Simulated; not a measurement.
**LuSb (WC-type structure)**

Computed with an electronic-structure code (plane waves, PAW, 420 eV cutoff): PBE, scalar-relativistic, no spin polarisation, 10×10×8 k-mesh, Gaussian smearing of 0.05 eV. The datasets are the program's generated set soft_2.

```yaml
crystal:
  lattice:
    - [4.20586, 0.00000, 0.00000]
    - [-2.10293, 3.64238, 0.00000]
    - [0.00000, 0.00000, 3.82324]
  atoms:
    - { symbol: Lu, position: [0.00000, 0.00000, 0.00000] }
    - { symbol: Sb, position: [0.66667, 0.33333, 0.50000] }
```

This is a trial structure: such lanthanide and actinide compounds mostly take the rock-salt structure.

The run above is the reference. The same cell was run again with other input settings; several of them aren't fit for production, so the rows show the settings' effect and aren't properties of the material.

| keys changed | outcome | ΔE (meV/atom) | P (GPa) | gap on the mesh (eV) | cell moment (μB) | largest force component (eV/Å) | SCF iterations | rough core-seconds | new warnings |
| --- | --- | --- | --- | --- | --- | --- | --- | --- | --- |
| none (reference) | converged | 0.0 | 0.0 | metal | – | 0.000 | – | – | – |
| basis.ecutwfc: 420 → "44.1 Ry"; scf.mixing.preconditioner: "kerker_dos"; scf.initial_density.chi_scale: 0.3 | converged | -1.3 | 0.0 | metal | – | 0.000 | 10 | 26 | – |
| hamiltonian.dispersion: "d4" | converged | – | -1.9 | metal | – | 0.000 | 7 | 9 | – |
| scf.occupations.width: 0.05 → null; scf.occupations.method: "gaussian" → "tetrahedron_uncorrected" | converged | 2.0 | 0.0 | metal | – | 0.000 | 9 | 12 | band table not solved further |
| crystal.symmetry: {"detect": false} | converged | 0.0 | 0.0 | metal | – | 0.000 | 7 | 50 | – |
| scf.occupations.method: "gaussian" → "cold"; scf.occupations.width: 0.05 → 0.001; scf.initial_density.chi_scale: 0.1 | converged | 0.0 | 0.0 | metal | – | 0.000 | 10 | 12 | – |

These changes also left energy (to 0.1 meV/atom), pressure, gap, moment and forces as in the reference: scf.lower_state_search: "off" | scf.mixing.preconditioner: "local_kerker" | scf.mixing.preconditioner: "none".

ΔE is the energy with the smearing extrapolated to zero. It is left out where the change alters the Hamiltonian or the spin treatment. The varied runs start from atomic densities (corrected by the program's trained start where that serves), with the default search for lower states unless a row changes it.

Problem. What happens with these changes: scf.occupations.width: 0.05 → 0.3; basis.ecutwfc: 420 → "500 eV"?

Solution. outcome converged, ΔE (meV/atom) -0.5, P (GPa) 0.0, gap on the mesh (eV) metal, largest force component (eV/Å) 0.000, SCF iterations 9, rough core-seconds 13.

Changing scf.mixing.preconditioner only steers the path to self-consistency, so the energy stays within 0.5 meV/atom.

The pair part of a dispersion correction pulls inward (a three-body part mostly pushes out), and in metals and ionic crystals with large ions it often overbinds.

Of the reference: Spin–orbit coupling, which matters for such heavy elements, is left out.

Hardware used for the timed runs behind this: 2 threads of Arm Neoverse V2. The hosts were shared with other jobs. The program was a development build.
